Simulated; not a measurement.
The calculation used DFT PBE, scalar-relativistic, plane waves, PAW. Plane waves to 420 eV, a 12×12×4 mesh through Γ for the 6-atom cell and 0.02 eV Gaussian smearing; no spin polarisation.

Formation energies are uncorrected and refer to the elements' standard structures at the same level (O₂ as a molecule).

Question: Find a candidate trigonal semiconductor with formula MgZn2O3, with a gap near 1.2 eV, a formation energy near −1.81 eV/atom and a density near 4.58 g/cm³, in a cell of 6 atoms.

Answer: MgZn2O3, space group P3m1 (No. 156). Mg is surrounded by 4 O at 1.99–2.00 Å; Zn on its first site is surrounded by 4 O at 2.00–2.01 Å; around Zn on its second site lie 4 O at 2.00 Å; O on its first site is surrounded by 1 Mg at 2.00 Å and 3 Zn at 2.01 Å; 2 more sites not described.

```xyz
6
Lattice="3.2676 0.0000 0.0000 -1.6338 2.8298 0.0000 0.0000 0.0000 7.9645" Properties=species:S:1:pos:R:3 pbc="T T T"
Mg    0.0000    0.0000    0.0230
Zn    0.0000    1.8865    5.3102
Zn    1.6338    0.9433    2.6400
O     0.0000    0.0000    5.9924
O     0.0000    1.8865    3.3121
O     1.6338    0.9433    0.6423
```

The volume per atom is 12.27 Å³, the density is 4.58 g/cm³ and the energy over the elements is −1.813 eV/atom. The gap on the 12×12×4 mesh of the 6-atom cell is 1.24 eV.

The structure comes from a generated guess, relaxed at this level; another structure or a mixture of phases may lie lower. Other answers may fit too; this one was computed.

Kohn–Sham gaps at this level usually fall short of measured ones. Symmetry constrained the relaxation, so the result can be a saddle point.

Wall times with 6 atoms in the input, where recorded: PBE single point, 5.7 s; PBE cell relaxation, 1.9 min. They ran on one thread of Intel Xeon at 2.5 GHz (Skylake/Cascade Lake). Launch command: `dft run input.yaml --threads 1 --pin off --max-ram 2560MiB --backend cpu --events-out ev --progress --plain --runs-dir out`. Each time covers all that its run computed. The hosts were shared, and the program was a development build.
